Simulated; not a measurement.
# Two states of EuAg$_{4}$Sb$_{2}$

```xyz
7
Lattice="4.7363 0.0000 0.0000 -2.3682 4.1018 0.0000 0.0000 -2.7345 8.3358" Properties=species:S:1:pos:R:3 pbc="T T T"
Eu    0.0000    0.0000    0.0000
Ag    0.0000    0.0000    3.5493
Ag    2.3682    1.3673    4.7865
Ag    0.0000    2.7345    2.5429
Ag    2.3682   -1.3673    5.7929
Sb    0.0000    0.0000    6.3662
Sb    2.3682    1.3673    1.9697
```

The numbers come from plane-wave PAW DFT: PBE, with U_eff = 7.34 eV on Eu f (all-electron-ortho-atomic projectors), 420 eV, 5×5×5 Γ-centred k points, fermi-dirac occupations (width 0.1 eV). Nothing was relaxed.

State A: no moments (no spin polarisation). State B: Eu1 up (collinear spin).

Q: Which state is lower, and how do they differ?

A: State B is lower by 1241.4 meV an atom at zero smearing; in free energy at this smearing B lies -1234.3 meV an atom from A.

```json
{"state": "A", "free energy (meV/atom)": "1234.3", "largest moment in a small sphere (μB)": "0.00", "net moment (μB/cell)": "0.00", "gap on mesh (eV)": "metal", "pressure (GPa)": "-0.6", "largest force (eV/Å)": "0.85"}
{"state": "B", "free energy (meV/atom)": "0.0", "largest moment in a small sphere (μB)": "6.96", "net moment (μB/cell)": "7.06", "gap on mesh (eV)": "metal", "pressure (GPa)": "1.5", "largest force (eV/Å)": "0.42"}
```

Origin: a known structure type with other elements, at an estimated volume, so it need not be a known compound. Caveats: the k mesh is coarse if the cell is a metal; open f shell without moments.

Of two timed runs behind this (inputs of 7 atoms), the shorter took 75 s of wall time and the longer 3.2 min, on one thread of Intel Xeon Gold 6455B (Sapphire Rapids). Launch command: `dft run input.yaml --threads 1 --pin off --max-ram 2560MiB --backend cpu --events-out ev --progress --plain --runs-dir out`. The hosts were shared with other jobs. The program was a development build.
